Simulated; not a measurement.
# CdO: the cell at several levels of theory

An exercise on one series of results from a longer session: the logs are not shown, and one member is left open.

Program: an electronic-structure code. PAW datasets, plane waves, zero pressure. All values are calculated for a non-magnetic cell, which may be hypothetical.

## The structure to begin with

This is the cell as the run starts from it, not yet at rest; its lengths are not the crystal's.

The symmetry is P6_3mc (No. 186, hexagonal); conventional cell a = 3.172 Å, c = 5.180 Å, 11.28 Å³ an atom. Cd has 4 O at 1.94 Å; O has 4 Cd at 1.94 Å.

The structure in full:

```xyz
4
Lattice="3.1721 0.0000 0.0000 -1.5860 2.7471 0.0000 0.0000 0.0000 5.1800" Properties=species:S:1:pos:R:3 pbc="T T T"
Cd    0.0000    1.8314    0.0000
Cd    1.5860    0.9157    2.5900
O     0.0000    1.8314    1.9425
O     1.5860    0.9157    4.5325
```

The first run:

Input file input.yaml:

```yaml
crystal:
  lattice:
    - [3.1720892169, 0.0, 0.0]
    - [-1.5860446085, 2.7471098449, 0.0]
    - [0.0, 0.0, 5.1800216912]
  atoms:
    - { symbol: Cd, position: [0.3333333333, 0.6666666667, 0.0] }
    - { symbol: Cd, position: [0.6666666667, 0.3333333333, 0.5] }
    - { symbol: O, position: [0.3333333333, 0.6666666667, 0.375] }
    - { symbol: O, position: [0.6666666667, 0.3333333333, 0.875] }
kpoints:
  mp_grid: { grid: [12, 12, 4] }
hamiltonian:
  xc: pbe
scf:
  occupations: { method: fermi_dirac, width: 0.02 }
relax:
  f_tol: 0.005
  cell: {}
```

Run with:

```
$ dft run input.yaml --threads 4 --pin off --max-ram 7372MiB --backend cpu --events-out ev --progress --plain --runs-dir out
```

Steps of the session up to this table: PBE: cell and atoms; r2SCAN: cell and atoms; Relaxation with PBEsol; LDA: cell and atoms; Relaxation with HSE06.

One of the session's tables, all rows but one given; the rest of the session is left out.

```
 level  a (Å)  c (Å)  volume (Å³/atom)
   PBE      ?      ?                 ?
r2SCAN  3.650  5.635            16.254
PBEsol  3.624  5.657            16.086
   LDA  3.584  5.564            15.474
 HSE06  3.634  5.703            16.309
```

Estimate the missing values for PBE.

The run gave: a (Å): 3.670; c (Å): 5.797; volume (Å³/atom): 16.902. In the column «a (Å)» it is the highest.

In words: The first relaxation changed the volume by +49.8 % from the start. LDA gives the smallest cell and PBE the largest; they differ by 9.2 % in volume, a mean of 3.0 % in length. The meshes differ: PBE 12×12×4, r2SCAN 12×12×4, PBEsol 12×12×4, LDA 12×12×4, HSE06 6×6×4.

Wall times with 4 atoms in the input: LDA relaxation, 10 s; PBEsol relaxation, 10 s; PBE relaxation, 17 s; r2SCAN relaxation, 18 s; HSE06 relaxation, 2.2 min. They ran on 4 threads of Intel Xeon Platinum 8488C (Sapphire Rapids). The times give a sense of scale, and aren't a controlled comparison. The hosts were shared with other jobs. The program was a development build.
